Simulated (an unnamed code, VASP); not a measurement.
## Cross-check of C ((5,5) graphene nanotube) between VASP and the unnamed code

Aim: how closely do two programs agree when they are given the same cell, functional and k mesh? Of the first pair: The structure shown is the start of the unnamed-code relaxation below; VASP solves that cell, so the two are compared at the walk's first step.

Main program and level: unnamed code; plane waves, with VASP 6.6.1 beside it; PBE with D4.

## Step 1: The starting structure

The cell holds 60 atoms: 60 C. Its edges and angles: a = 15.633 Å, b = 15.744 Å, c = 7.295 Å, α = 90.0°, β = 90.0°, γ = 90.0°. It derives from C (graphene). As first built, before any earlier steps moved the atoms or strained the cell (in the runner's words): graphene sheet (a = 2.46 A) rolled into an (5,5) tube of diameter 6.78 A, 3 periods; minimised with a classical potential (cell length normal to the plane free). Vacuum lies along a and b. The structure's axis is c.

## Step 2: unnamed code: relaxation, PBE with D4

The unnamed code runs on its default PAW (the set named soft_2) files.

The two programs are compared at the cell with which this relaxation starts, whose forces are those of its first step.

File input.yaml:

```yaml
crystal:
  lattice:
    - [15.63316, 0.0, 0.0]
    - [0.0, 15.7442, 0.0]
    - [0.0, 0.0, 7.29523]
  atoms:
    - { symbol: C, position: [0.71132, 0.54462, 0.17248] }
    - { symbol: C, position: [0.69737, 0.58723, 0.00581] }
    - { symbol: C, position: [0.64454, 0.65942, 0.00581] }
    - { symbol: C, position: [0.60803, 0.68575, 0.17248] }
    - { symbol: C, position: [0.52256, 0.71333, 0.17248] }
    - { symbol: C, position: [0.47744, 0.71333, 0.33914] }
    - { symbol: C, position: [0.39197, 0.68575, 0.00581] }
    - { symbol: C, position: [0.35546, 0.65942, 0.17248] }
    - { symbol: C, position: [0.30263, 0.58723, 0.17248] }
    - { symbol: C, position: [0.28868, 0.54462, 0.33914] }
    - { symbol: C, position: [0.28868, 0.45538, 0.00581] }
    - { symbol: C, position: [0.30263, 0.41277, 0.17248] }
    - { symbol: C, position: [0.35546, 0.34058, 0.17248] }
    - { symbol: C, position: [0.39197, 0.31425, 0.33914] }
    - { symbol: C, position: [0.47744, 0.28667, 0.33914] }
    - { symbol: C, position: [0.52256, 0.28667, 0.17248] }
    - { symbol: C, position: [0.60803, 0.31425, 0.17248] }
    - { symbol: C, position: [0.64454, 0.34058, 0.33914] }
    - { symbol: C, position: [0.69737, 0.41277, 0.33914] }
    - { symbol: C, position: [0.71132, 0.45538, 0.17248] }
    - { symbol: C, position: [0.71132, 0.54462, 0.50581] }
    - { symbol: C, position: [0.69737, 0.58723, 0.33914] }
    - { symbol: C, position: [0.64454, 0.65942, 0.33914] }
    - { symbol: C, position: [0.60803, 0.68575, 0.50581] }
    - { symbol: C, position: [0.52256, 0.71333, 0.50581] }
    - { symbol: C, position: [0.47744, 0.71333, 0.67248] }
    - { symbol: C, position: [0.39197, 0.68575, 0.33914] }
    - { symbol: C, position: [0.35546, 0.65942, 0.50581] }
    - { symbol: C, position: [0.30263, 0.58723, 0.50581] }
    - { symbol: C, position: [0.28868, 0.54462, 0.67248] }
    - { symbol: C, position: [0.28868, 0.45538, 0.33914] }
    - { symbol: C, position: [0.30263, 0.41277, 0.50581] }
    - { symbol: C, position: [0.35546, 0.34058, 0.50581] }
    - { symbol: C, position: [0.39197, 0.31425, 0.67248] }
    - { symbol: C, position: [0.47744, 0.28667, 0.67248] }
    - { symbol: C, position: [0.52256, 0.28667, 0.50581] }
    - { symbol: C, position: [0.60803, 0.31425, 0.50581] }
    - { symbol: C, position: [0.64454, 0.34058, 0.67248] }
    - { symbol: C, position: [0.69737, 0.41277, 0.67248] }
    - { symbol: C, position: [0.71132, 0.45538, 0.50581] }
    - { symbol: C, position: [0.71132, 0.54462, 0.83914] }
    - { symbol: C, position: [0.69737, 0.58723, 0.67248] }
    - { symbol: C, position: [0.64454, 0.65942, 0.67248] }
    - { symbol: C, position: [0.60803, 0.68575, 0.83914] }
    - { symbol: C, position: [0.52256, 0.71333, 0.83914] }
    - { symbol: C, position: [0.47744, 0.71333, 0.00581] }
    - { symbol: C, position: [0.39197, 0.68575, 0.67248] }
    - { symbol: C, position: [0.35546, 0.65942, 0.83914] }
    - { symbol: C, position: [0.30263, 0.58723, 0.83914] }
    - { symbol: C, position: [0.28868, 0.54462, 0.00581] }
    - { symbol: C, position: [0.28868, 0.45538, 0.67248] }
    - { symbol: C, position: [0.30263, 0.41277, 0.83914] }
    - { symbol: C, position: [0.35546, 0.34058, 0.83914] }
    - { symbol: C, position: [0.39197, 0.31425, 0.00581] }
    - { symbol: C, position: [0.47744, 0.28667, 0.00581] }
    - { symbol: C, position: [0.52256, 0.28667, 0.83914] }
    - { symbol: C, position: [0.60803, 0.31425, 0.83914] }
    - { symbol: C, position: [0.64454, 0.34058, 0.00581] }
    - { symbol: C, position: [0.69737, 0.41277, 0.00581] }
    - { symbol: C, position: [0.71132, 0.45538, 0.83914] }
kpoints:
  mp_grid: { grid: [1, 1, 2] }
hamiltonian:
  xc: pbe
  dispersion: d4
scf:
  occupations: { method: gaussian, width: 0.025 }
output:
  forces: true
relax:
  f_tol: 0.05
  max_steps: 94
```

Run with:

```
$ dft run input.yaml --threads 4 --pin off --max-ram 8192MiB --backend cpu --events-out ev --progress --plain --runs-dir out
```

Numbers of over 12 decimals in the logs are rounded to 6 here.

The program printed:

```text
Warning: the atoms were moved onto the symmetric positions of the space group found under crystal.symmetry.tolerance 1.0e-5 (fractional; no operation is sought that the atoms, as they stand in a round, miss by more than twice it, and no atom is moved by as much as it), and the run uses the moved positions. Before a round's move an operation carried an atom to 4.86e-5 Å from where it should land, the largest such dist [...]
Engine: dft, aarch64-unknown-linux-gnu
Pseudopotentials: kind: paw
Pseudopotential: C, paw, valence charge 4, recommended cutoff 420 eV (normal), C.paw
Functional definition: PBE
  parameter kappa = 0.804
  parameter beta = 0.066725
  exchange = pbe_x(kappa = kappa, mu = beta*pi^2/3)
  correlation = pbe_c(beta = beta)
Crystal: 60 atoms, lattice volume = 1795.587 Å³
Basis set: ecut = 420 eV, 35053 PW (Γ), exchange–correlation on 216×216×100 points (8 copies of the dense FFT grid, shifted against one another)
Bands: 180, of which v1, the nominal top of the filled ones, is band 120 counted from 1 (119 counted from 0)
Symmetry: 24 space group operations
Space group: Pmma (ITA 51), of the structure as read, at distance tolerance 1.2e-4 Å
k-points: 2
Non-local potential: C, projectors of the file, l = 0: 2, l = 1: 2, l = 2: 1
PAW form: soft (Blöchl's): semilocal exchange-correlation on the pseudo side does not see the compensation charge
PAW one-centre angular grid: C, 110 points (default); XC on 64 Gauss nodes
Initial density: superposition of atomic densities (neutral atoms: chi_scale 0, normalization atom), corrected by the library's trained network
[...]
--- Per-component energies (eV) ---
  E_band       = -2444.114644
  E_kinetic    = 5484.169418
  E_local      = -70549.374879  (includes V_loc(G=0)·N_el)
  E_nonlocal   = 1645.438162
  E_hartree    = 32479.261004
  E_xc         = -2884.718720
  E_vxc        = -3571.608333  (∫ρ·V_xc dr)
  E_paw        = -5963.158482  (= ΣΔE_a)
  E_vpaw       = -411.258233  (= ΣTr[D̂ρ^β])
  E_aug_tail   = 0.000492  (compensation charges beyond the density's cutoff)
  E_ewald      = 24742.892441
  E_disp       = -6.695383  (pairwise vdW)
  E_smearing   = -0.000000  (= −TS)
  E_closure    = -0.000000  (closes the sum)
  Σ components = -15052.185947   (vs F -15052.185947, Δ=0.00e0)
--- Forces (eV/Å), atoms counted from 1 ---
  atom   1  C      0.00030798    -0.00104009    -0.00000000
  atom   2  C     -0.00015046     0.00086513     0.00000000
  atom   3  C      0.00103689    -0.00085797     0.00000000
  atom   4  C     -0.00087488     0.00069616     0.00000000
  atom   5  C      0.00136147     0.00006719     0.00000000
  atom   6  C     -0.00136147     0.00006719     0.00000000
  atom   7  C      0.00087488     0.00069616     0.00000000
  atom   8  C     -0.00103689    -0.00085797     0.00000000
  atom   9  C      0.00015046     0.00086513     0.00000000
  atom  10  C     -0.00030798    -0.00104009    -0.00000000
  atom  11  C     -0.00030798     0.00104009     0.00000000
  atom  12  C      0.00015046    -0.00086513     0.00000000
  atom  13  C     -0.00103689     0.00085797     0.00000000
  atom  14  C      0.00087488    -0.00069616     0.00000000
  atom  15  C     -0.00136147    -0.00006719     0.00000000
  atom  16  C      0.00136147    -0.00006719     0.00000000
  atom  17  C     -0.00087488    -0.00069616     0.00000000
  atom  18  C      0.00103689     0.00085797    -0.00000000
  atom  19  C     -0.00015046    -0.00086513    -0.00000000
  atom  20  C      0.00030798     0.00104009     0.00000000
  atom  21  C      0.00030798    -0.00104009    -0.00000000
  atom  22  C     -0.00015046     0.00086513    -0.00000000
  atom  23  C      0.00103689    -0.00085797     0.00000000
  atom  24  C     -0.00087488     0.00069616     0.00000000
[...]
atom  53  C     -0.00103689     0.00085797     0.00000000
  atom  54  C      0.00087488    -0.00069616     0.00000000
  atom  55  C     -0.00136147    -0.00006719    -0.00000000
  atom  56  C      0.00136147    -0.00006719     0.00000000
  atom  57  C     -0.00087488    -0.00069616    -0.00000000
  atom  58  C      0.00103689     0.00085797     0.00000000
  atom  59  C     -0.00015046    -0.00086513     0.00000000
  atom  60  C      0.00030798     0.00104009     0.00000000
  max |Σ_I F_I| component: 1.52e-18 eV/Å
--- Relaxed structure (5 steps of the walk, 5 accepted, 0 SCFs on fresh bases) ---
  F+E_penalty+E_count = -15052.18594694 eV   max|allowed force component| = 1.361e-3 eV/Å
  atoms:
    - { symbol: C, position: [0.714701, 0.545001, 0.172477] }
    - { symbol: C, position: [0.700332, 0.588911, 0.00581] }
    - { symbol: C, position: [0.647063, 0.661727, 0.00581] }
    - { symbol: C, position: [0.609449, 0.688869, 0.172477] }
    - { symbol: C, position: [0.523249, 0.716691, 0.172477] }
    - { symbol: C, position: [0.476751, 0.716691, 0.339143] }
    - { symbol: C, position: [0.390551, 0.688869, 0.00581] }
    - { symbol: C, position: [0.352937, 0.661727, 0.172477] }
    - { symbol: C, position: [0.299668, 0.588911, 0.172477] }
    - { symbol: C, position: [0.285299, 0.545001, 0.339143] }
    - { symbol: C, position: [0.285299, 0.454999, 0.00581] }
    - { symbol: C, position: [0.299668, 0.411089, 0.172477] }
    - { symbol: C, position: [0.352937, 0.338273, 0.172477] }
    - { symbol: C, position: [0.390551, 0.311131, 0.339143] }
    - { symbol: C, position: [0.476751, 0.283309, 0.339143] }
    - { symbol: C, position: [0.523249, 0.283309, 0.172477] }
    - { symbol: C, position: [0.609449, 0.311131, 0.172477] }
    - { symbol: C, position: [0.647063, 0.338273, 0.339143] }
    - { symbol: C, position: [0.700332, 0.411089, 0.339143] }
    - { symbol: C, position: [0.714701, 0.454999, 0.172477] }
    - { symbol: C, position: [0.714701, 0.545001, 0.50581] }
    - { symbol: C, position: [0.700332, 0.588911, 0.339143] }
    - { symbol: C, position: [0.647063, 0.661727, 0.339143] }
    - { symbol: C, position: [0.609449, 0.688869, 0.50581] }
[...]
- { symbol: C, position: [0.352937, 0.338273, 0.839143] }
    - { symbol: C, position: [0.390551, 0.311131, 0.00581] }
    - { symbol: C, position: [0.476751, 0.283309, 0.00581] }
    - { symbol: C, position: [0.523249, 0.283309, 0.839143] }
    - { symbol: C, position: [0.609449, 0.311131, 0.839143] }
    - { symbol: C, position: [0.647063, 0.338273, 0.00581] }
    - { symbol: C, position: [0.700332, 0.411089, 0.00581] }
    - { symbol: C, position: [0.714701, 0.454999, 0.839143] }
```

It took 42 s on 4 threads of Arm Neoverse V1, shared host; peak memory 3.3 GiB.

## Step 3: VASP: single point, PBE with D4, start cell, pair 1

The same cell, functional, mesh and smearing now go to VASP, with its own data sets.

Lines of VASP's logs that name or quote its potential files are left out.

File INCAR:

```
SYSTEM = C
PREC = Accurate
ENCUT = 520
EDIFF = 1E-06
NELM = 120
ISMEAR = 0
SIGMA = 0.025
LREAL = Auto
ALGO = Normal
GGA = PE
IVDW = 13
NBANDS = 168
LORBIT = 11
LWAVE = .FALSE.
LCHARG = .FALSE.
ISIF = 2
LASPH = .TRUE.
GGA_COMPAT = .FALSE.
EFERMI = MIDGAP
KPAR = 2
```

File POSCAR:

```
C
1.0
   15.6331600000      0.0000000000      0.0000000000
    0.0000000000     15.7442000000      0.0000000000
    0.0000000000      0.0000000000      7.2952300000
C
60
Direct
    0.7113213196      0.5446196060      0.1724766274
    0.6973702054      0.5872321236      0.0058099608
    0.6445401954      0.6594174363      0.0058099608
    0.6080312618      0.6857509432      0.1724766274
    0.5225622971      0.7133293530      0.1724766274
    0.4774402616      0.7133293530      0.3391432941
    0.3919712969      0.6857509432      0.0058099608
    0.3554623634      0.6594174363      0.1724766274
    0.3026323533      0.5872321236      0.1724766274
    0.2886812391      0.5446196060      0.3391432941
    0.2886812391      0.4553803940      0.0058099608
    0.3026323533      0.4127678764      0.1724766274
    0.3554623634      0.3405825637      0.1724766274
    0.3919712969      0.3142490568      0.3391432941
    0.4774402616      0.2866706470      0.3391432941
    0.5225622971      0.2866706470      0.1724766274
    0.6080312618      0.3142490568      0.1724766274
    0.6445401954      0.3405825637      0.3391432941
    0.6973702054      0.4127678764      0.3391432941
    0.7113213196      0.4553803940      0.1724766274
    0.7113213196      0.5446196060      0.5058099608
    0.6973702054      0.5872321236      0.3391432941
    0.6445401954      0.6594174363      0.3391432941
    0.6080312618      0.6857509432      0.5058099608
    0.5225622971      0.7133293530      0.5058099608
    0.4774402616      0.7133293530      0.6724766274
    0.3919712969      0.6857509432      0.3391432941
    0.3554623634      0.6594174363      0.5058099608
    0.3026323533      0.5872321236      0.5058099608
    0.2886812391      0.5446196060      0.6724766274
    0.2886812391      0.4553803940      0.3391432941
    0.3026323533      0.4127678764      0.5058099608
    0.3554623634      0.3405825637      0.5058099608
    0.3919712969      0.3142490568      0.6724766274
    0.4774402616      0.2866706470      0.6724766274
    0.5225622971      0.2866706470      0.5058099608
    0.6080312618      0.3142490568      0.5058099608
    0.6445401954      0.3405825637      0.6724766274
    0.6973702054      0.4127678764      0.6724766274
    0.7113213196      0.4553803940      0.5058099608
    0.7113213196      0.5446196060      0.8391432941
    0.6973702054      0.5872321236      0.6724766274
    0.6445401954      0.6594174363      0.6724766274
    0.6080312618      0.6857509432      0.8391432941
    0.5225622971      0.7133293530      0.8391432941
    0.4774402616      0.7133293530      0.0058099608
    0.3919712969      0.6857509432      0.6724766274
    0.3554623634      0.6594174363      0.8391432941
    0.3026323533      0.5872321236      0.8391432941
    0.2886812391      0.5446196060      0.0058099608
    0.2886812391      0.4553803940      0.6724766274
    0.3026323533      0.4127678764      0.8391432941
    0.3554623634      0.3405825637      0.8391432941
    0.3919712969      0.3142490568      0.0058099608
    0.4774402616      0.2866706470      0.0058099608
    0.5225622971      0.2866706470      0.8391432941
    0.6080312618      0.3142490568      0.8391432941
    0.6445401954      0.3405825637      0.0058099608
    0.6973702054      0.4127678764      0.0058099608
    0.7113213196      0.4553803940      0.8391432941
```

File KPOINTS:

```
Automatic mesh
0
Gamma
1 1 2
0 0 0
```

Potentials, in the order of the species: C (PBE family, release 64).

Run with:

```
$ mpirun -np 8 vasp_std
```

The program printed:

```text
[banner, memory and clock lines left out]
running    8 mpi-ranks, on    1 nodes
[...]
|                                                                             |
|           W    W    AA    RRRRR   N    N  II  N    N   GGGG   !!!           |
|           W    W   A  A   R    R  NN   N  II  NN   N  G    G  !!!           |
|           W    W  A    A  R    R  N N  N  II  N N  N  G       !!!           |
|           W WW W  AAAAAA  RRRRR   N  N N  II  N  N N  G  GGG   !            |
|           WW  WW  A    A  R   R   N   NN  II  N   NN  G    G                |
|           W    W  A    A  R    R  N    N  II  N    N   GGGG   !!!           |
|                                                                             |
|     For optimal performance we recommend to set                             |
|       NCORE = 2 up to number-of-cores-per-socket                            |
|     NCORE specifies how many cores store one orbital (NPAR=cpu/NCORE).      |
|     This setting can greatly improve the performance of VASP for DFT.       |
|     The default, NCORE=1 might be grossly inefficient on modern             |
|     multi-core architectures or massively parallel machines. Do your        |
|     Unfortunately you need to use the default for GW and RPA                |
|     calculations (for HF NCORE is supported but not extensively tested      |
|     yet).                                                                   |
|                                                                             |

 LDA part: xc-table for (Slater+PW92), standard interpolation
 POSCAR, INCAR and KPOINTS ok, starting setup
[...]
entering main loop
       N       E                     dE             d eps       ncg     rms          rms(c)
DAV:   1     0.209345179552E+04    0.20935E+04   -0.96873E+04   696   0.114E+03
DAV:   2    -0.229887703658E+03   -0.23233E+04   -0.22060E+04   992   0.285E+02
DAV:   3    -0.573465981682E+03   -0.34358E+03   -0.34118E+03   832   0.111E+02
DAV:   4    -0.584301808801E+03   -0.10836E+02   -0.10777E+02   864   0.239E+01
[...]
DAV:  21    -0.541818751399E+03   -0.53518E-05   -0.25836E-07   504   0.621E-04    0.376E-04
DAV:  22    -0.541818753099E+03   -0.16992E-05   -0.11214E-07   496   0.391E-04    0.170E-04
DAV:  23    -0.541818753522E+03   -0.42327E-06   -0.33325E-08   480   0.244E-04
   1 F= -.54862707E+03 E0= -.54862707E+03  d E =-.412332E-40
```

Parts of OUTCAR (step 3):

```text
  Edisp (eV):   -6.80831

  Total      28.19079    28.21010    66.74248     0.00000     0.00000     0.00000
  in kB      25.15426    25.17149    59.55340     0.00000     0.00000     0.00000
  external pressure =       36.63 kB  Pullay stress =        0.00 kB

 POSITION                                       TOTAL-FORCE (eV/Angst)
 -----------------------------------------------------------------------------------
     11.12020      8.57460      1.25826         0.360245     -0.307277     -0.000000
     10.90210      9.24550      0.04239         0.102761      0.462067      0.000000
     10.07620     10.38200      0.04239         0.462336     -0.038738     -0.000000
      9.50545     10.79660      1.25826        -0.189425      0.433228     -0.000000
      8.16930     11.23080      1.25826         0.399013      0.241968      0.000000
      7.46390     11.23080      2.47413        -0.399013      0.241968      0.000000
      6.12775     10.79660      0.04239         0.189425      0.433228     -0.000000
      5.55700     10.38200      1.25826        -0.462336     -0.038738      0.000000
      4.73110      9.24550      1.25826        -0.102761      0.462067     -0.000000
      4.51300      8.57460      2.47413        -0.360245     -0.307277      0.000000
      4.51300      7.16960      0.04239        -0.360245      0.307277     -0.000000
      4.73110      6.49870      1.25826        -0.102761     -0.462067     -0.000000
      5.55700      5.36220      1.25826        -0.462336      0.038738      0.000000
      6.12775      4.94760      2.47413         0.189425     -0.433228      0.000000
[...]
-----------------------------------------------------------------------------------
    total drift:                                0.000017     -0.000000     -0.000052

  FREE ENERGIE OF THE ION-ELECTRON SYSTEM (eV)
  ---------------------------------------------------
  free  energy   TOTEN  =      -548.6270654693 eV

  energy  without entropy=     -548.6270654693  energy(sigma->0) =     -548.62706547

[... 2 further parts left out ...]
```

## Step 4: Differences

Known differences besides the potentials themselves: the cutoff is 420 eV in the unnamed code and 520 eV in VASP (PREC = Accurate, projectors in real space). Total energies have different zeros and are not compared.

Forces on 7 of the 60 atoms, those with the largest forces and the largest differences (eV/Å; atoms numbered as in POSCAR):

| atom | unnamed code x, y, z | VASP x, y, z |
| --- | --- | --- |
| C1 | 0.342, -0.318, 0.000 | 0.360, -0.307, 0.000 |
| C10 | -0.342, -0.318, 0.000 | -0.360, -0.307, 0.000 |
| C11 | -0.342, 0.318, 0.000 | -0.360, 0.307, 0.000 |
| C20 | 0.342, 0.318, 0.000 | 0.360, 0.307, 0.000 |
| C21 | 0.342, -0.318, 0.000 | 0.360, -0.307, 0.000 |
| C30 | -0.342, -0.318, 0.000 | -0.360, -0.307, 0.000 |
| C31 | -0.342, 0.318, 0.000 | -0.360, 0.307, 0.000 |

The forces differ by 9.5 meV/Å r.m.s., which is 3.5 % of the r.m.s. force of 0.271 eV/Å (both taken over all components). Where the cell holds vacuum, a pressure given here is an average over it and none of the material.

## Step 5: unnamed code: relaxation, PBE with D4

This run makes the geometry at which the two programs are then compared.

The structure compared here is the end of the unnamed-code relaxation.

This is the run of step 2 again, met here at its other cell.

(Continued in part 2 of 2.)

[Lines on the potential files, build, host, timing and source positions are cut from VASP's logs without a mark.]

[Logs are printed without paths, hosts, clocks, repeated set-up lines and the standing remarks that a program may print on its own settings, such as how far it seeks lower states.]

[Hosts, paths, dates, database ids (printed as entryN), source tags and the programs' standing remarks are cut or masked in the printed files.]

[VASP runs that did not converge can be left out without a line of their own.]
